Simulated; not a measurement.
# Structure search for Ca4Si3N

Level of theory: DFT PBE, scalar-relativistic, plane waves, PAW. Settings: cutoff 420 eV, Γ-centred meshes spaced at most about 0.3 Å⁻¹, and about 0.25 Å⁻¹ or finer for metals (2π included), Gaussian smearing. No spin polarisation.

Energies over the elements count from the elements' standard structures at the same level (N₂ as a molecule), with no fitted energy shifts.

These are static total energies at zero pressure. The comparison covers the computed candidates alone. A magnetic state wasn't ruled out in cells without spin, among them P4mm, Pmm2 at 22.5 Å³/atom, Pmm2 at 21.4 Å³/atom, P-3m1, I4/mcm.

Invented guesses were relaxed alike, and ends that match in structure were merged. ΔE counts from the first row. Coordination counts Ca or Si atoms around N (for each partner element, those within 1.25 times its shortest distance or 1.15 times the sum of covalent radii, where it is the nearest in units of that sum or under 1.3). The ends were matched against large subsets of the Crystallography Open Database and the Materials Project, so a missing match doesn't prove that a structure is unreported.

| # | reached from | type and space group | atoms | Å³/atom | coordination | ΔE (meV/atom) | gap on mesh (eV) | in databases |
| --- | --- | --- | --- | --- | --- | --- | --- | --- |
| 1 | Fe4Te3S type (P4mm) | P4mm (No. 99) | 8 | 23.0 | N 5 | 0 | 0.00 | no match |
| 2 | Mg4Te3S type (Pmm2) | Pmm2 (No. 25) | 8 | 22.5 | N 4 | 36 | 0.00 | no match |
| 3 | a cell proposed by chemical analogy | Pmm2 (No. 25) | 8 | 21.4 | N 9 | 103 | 0.00 | no match |
| 4 | a cell proposed by chemical analogy | P-3m1 (No. 164) | 8 | 22.6 | N 6 | 228 | 0.00 | no match |
| 5 | a cell proposed by chemical analogy | I4/mcm (No. 140) | 16 | 26.3 | N 4 | 252 | 0.00 | no match |

The lowest: Space group P4mm (No. 99), tetragonal, a = 4.985 Å, c = 7.421 Å. Ca on its first site has 6 Si at 2.99–3.12 Å; Ca on its second site has 2 N at 2.51 Å and 6 Si at 3.14–3.26 Å; Si on its first site is surrounded by 1 N at 1.69 Å, 8 Ca at 3.12–3.18 Å and 4 Si at 3.53 Å; around Si on its second site lie 8 Ca at 2.99–3.14 Å and 1 Si at 3.40 Å; around N lie 1 Si at 1.69 Å and 4 Ca at 2.51 Å; 1 more site not described. Its energy over the elements is −0.44 eV/atom. It lies below the elements, which doesn't yet make it stable against other compounds or structures. An observed structure of this formula, if there is one, may be missing.

```xyz
8
Lattice="4.9847 0.0000 0.0000 0.0000 4.9847 0.0000 0.0000 0.0000 7.4209" Properties=species:S:1:pos:R:3 pbc="T T T"
Ca    2.4923    0.0000    7.2222
Ca    2.4923    0.0000    3.3654
Ca    0.0000    2.4923    7.2222
Ca    0.0000    2.4923    3.3654
Si    2.4923    2.4923    5.3441
Si    0.0000    0.0000    1.4552
Si    0.0000    0.0000    5.4713
N     2.4923    2.4923    3.6588
```

The second: Space group Pmm2 (No. 25), orthorhombic, a = 3.802 Å, b = 10.202 Å, c = 4.637 Å. Ca on a site of symmetry m is surrounded by 1 N at 2.23 Å, 4 Si at 3.20–3.22 Å and 4 Ca at 3.47–3.52 Å; around Ca on a site of symmetry mm2 lie 8 Si at 2.95–3.01 Å, 4 Ca at 3.52 Å and 2 Ca at 3.80 Å; Si on a site of symmetry m has 2 Si at 2.64 Å and 2 Ca at 2.95–2.96 Å; N has 4 Ca at 2.23–2.31 Å; 2 more sites not described. Counting Ca or Si atoms around N, the first has N 5 and the second has N 4. Cells relaxed within their symmetry can be saddle points. Some types were kept out of the candidates beforehand, so the set may lack a known form.
